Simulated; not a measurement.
The calculation used DFT PBE, scalar-relativistic, plane waves, PAW. Several structures of Al₃GaO₆ were relaxed, and the powder pattern of one of them was computed from 10° to 70° in 2θ (λ = 1.5406 Å; lines under 1 % are left out).

Cu Kα1 powder pattern (kinematic, no thermal factors).
| 2θ (°) | relative intensity |
| --- | --- |
| 10.16 | 42 |
| 16.85 | 18 |
| 19.28 | 75 |
| 20.14 | 100 |
| 20.41 | 80 |
| 25.92 | 16 |
| 27.22 | 7 |
| 30.82 | 4 |
| 30.98 | 4 |
| 32.68 | 3 |
| 34.07 | 21 |
| 34.56 | 22 |
| 35.14 | 3 |
| 35.47 | 5 |
| 36.08 | 27 |
| 36.14 | 7 |
| 36.74 | 40 |
| 37.23 | 24 |
| 37.38 | 39 |
| 40.82 | 8 |
| 40.94 | 12 |
| 41.70 | 1 |
| 44.26 | 2 |
| 44.26 | 6 |
| 45.38 | 1 |
| 45.90 | 3 |
| 46.71 | 4 |
| 47.09 | 14 |
| 47.54 | 12 |
| 47.79 | 1 |
| 48.27 | 2 |
| 48.33 | 1 |
| 50.72 | 11 |
| 52.21 | 18 |
| 52.57 | 2 |
| 52.67 | 15 |
| 52.72 | 3 |
| 53.30 | 3 |
| 53.81 | 5 |
| 54.72 | 4 |
| 55.00 | 4 |
| 55.51 | 3 |
| 55.96 | 8 |
| 56.16 | 5 |
| 56.41 | 3 |
| 56.49 | 2 |
| 57.61 | 2 |
| 58.05 | 2 |
| 60.30 | 3 |
| 61.90 | 10 |
| 62.28 | 2 |
| 62.42 | 12 |
| 62.52 | 3 |
| 62.93 | 13 |
| 63.28 | 3 |
| 63.40 | 4 |
| 64.20 | 4 |
| 64.22 | 9 |
| 64.57 | 12 |
| 64.94 | 1 |
| 65.53 | 12 |
| 65.83 | 14 |
| 66.84 | 1 |
| 66.86 | 4 |
| 68.07 | 4 |
| 68.39 | 5 |
| 68.49 | 4 |
| 69.34 | 2 |

Question: Which structure gives it?
A.

Space group Pm (No. 6). a = 5.265 Å, b = 2.884 Å, c = 8.707 Å, α = 90.00°, β = 92.81°, γ = 90.00°
| atom | site | symmetry | x | y | z |
| --- | --- | --- | --- | --- | --- |
| Al | 1a | m | 0.6946 | 0.0000 | 0.7115 |
| Al | 1b | m | 0.6323 | 0.5000 | 0.3815 |
| Al | 1b | m | 0.2108 | 0.5000 | 0.8671 |
| Ga | 1a | m | 0.1283 | 0.0000 | 0.2077 |
| O | 1b | m | 0.6761 | 0.5000 | 0.5888 |
| O | 1a | m | 0.4351 | 0.0000 | 0.8277 |
| O | 1a | m | 0.4533 | 0.0000 | 0.3337 |
| O | 1b | m | 0.9363 | 0.5000 | 0.3056 |
| O | 1b | m | 0.2048 | 0.5000 | 0.0733 |
| O | 1a | m | 0.9851 | 0.0000 | 0.8149 |

B.

Space group Cm (No. 8). a = 12.095 Å, b = 2.983 Å, c = 5.720 Å, α = 90.00°, β = 103.69°, γ = 90.00°
```tsv
atom	site	symmetry	x	y	z
Al	2a	m	0.8433	0.5000	0.6861
Al	2a	m	0.9080	0.0000	0.2029
Al	2a	m	0.5873	0.5000	0.7922
Ga	2a	m	0.6570	0.0000	0.3161
O	2a	m	0.5052	0.0000	0.7424
O	2a	m	0.9897	0.5000	0.2545
O	2a	m	0.8301	0.0000	0.4383
O	2a	m	0.6758	0.5000	0.5771
O	2a	m	0.6612	0.5000	0.0995
O	2a	m	0.8424	0.0000	0.8909
```

C.

Space group R3:H (No. 146). a = 4.871 Å, b = 4.871 Å, c = 13.244 Å, α = 90.00°, β = 90.00°, γ = 120.00°
| atom | site | symmetry | x | y | z |
| --- | --- | --- | --- | --- | --- |
| Al | 3a | 3. | 0.0000 | 0.0000 | 0.1480 |
| Al | 3a | 3. | 0.3333 | 0.6667 | 0.0202 |
| Al | 3a | 3. | 0.6667 | 0.3333 | 0.1823 |
| Ga | 3a | 3. | 0.3333 | 0.6667 | 0.3081 |
| O | 9b | 1 | 0.9844 | 0.2917 | 0.2498 |
| O | 9b | 1 | 0.6624 | 0.0198 | 0.0862 |

Answer: A. Its strongest line, at 2θ = 20.14°, has d = λ/(2 sin θ) = 4.405 Å and is the (1 0 1) reflection of the conventional Pm cell with a = 5.265 Å, b = 2.884 Å, c = 8.707 Å, β = 92.8°. The others have their strongest lines at 35.8° (B); 34.4° (C).

The cells needn't be stable.
